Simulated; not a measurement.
K, simple cubic: geometry optimisation

Level of theory: DFT, revPBE, plane waves (420 eV) with PAW, scalar-relativistic. The PAW files were generated under PBE, with cores re-solved for the functional.

k-point mesh 8×8×8, Fermi-Dirac smearing 0.1 eV, no spin polarisation. Cell and atoms relax.

Starting structure:

```xyz
1
Lattice="4.2548 0.0000 0.0000 0.0000 4.2548 0.0000 0.0000 0.0000 4.2548" Properties=species:S:1:pos:R:3 pbc="T T T"
K     0.0000    0.0000    0.0000
```

**Question.** The pressure at the start is 0.3 GPa. By how much does the volume change?

**Answer.** From 77.03 to 85.67 Å³ per atom, 11.2 %. The final cell has a = 4.408 Å.

**Question.** How much energy does the relaxation gain?

**Answer.** 7.9 meV per atom.

Time and hardware: the revPBE relaxation behind this took 2.8 s of wall time on 2 threads (processor not recorded). The program was a development build.
